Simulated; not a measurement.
Computed with an electronic-structure code, DFT PBE, scalar-relativistic, plane waves, PAW. Settings: cutoff 420 eV, Γ-centred meshes spaced at most about 0.3 Å⁻¹, and about 0.25 Å⁻¹ or finer for metals (2π included), Gaussian smearing. Spin is collinear in cells that carry moments; the others ran without spin or lost their moments.

All energies are static (0 K, no zero-point motion).

Question: Order these relaxed structures of MnSi₄C by energy, lowest first, with the energy over the lowest of them.
1.
(no moments)
Space group P4/mmm (No. 123). a = 3.836 Å, b = 3.836 Å, c = 5.010 Å, α = 90.00°, β = 90.00°, γ = 90.00°
```tsv
atom	site	symmetry	x	y	z
Mn	1d	4/mmm	0.5000	0.5000	0.5000
Si	4i	2mm.	0.0000	0.5000	0.7507
C	1a	4/mmm	0.0000	0.0000	0.0000
```

2.
(parallel moments up to 2.7 μB)
Space group P6/mmm (No. 191). a = 4.348 Å, b = 4.348 Å, c = 4.776 Å, α = 90.00°, β = 90.00°, γ = 120.00°
```
atom  site  symmetry       x       y       z
  Mn    1b     6/mmm  0.0000  0.0000  0.5000
  Si    4h       3m. 0.3333  0.6667  0.7526
   C    1a     6/mmm  0.0000  0.0000  0.0000
```

Answer: 1 (0 meV/atom), 2 (723 meV/atom). Counting C or Si atoms around Mn (for each partner element, those within 1.25 times its shortest distance or 1.15 times the sum of covalent radii, where it is the nearest in units of that sum or under 1.3): cell 1 has Mn 8; cell 2 has Mn 14. Cell 1 holds Si–Si chains (shortest 2.50 Å); cell 2 holds Si–Si bonds in all directions (shortest 2.36 Å). Both come from invented guesses. Even the lowest of the cells shown lies +0.28 eV/atom against the elements.

The magnetic state reached may not be the lowest. Cells relaxed within their symmetry can be saddle points. Some candidate types were left out of the draw beforehand, so a known form may be missing.
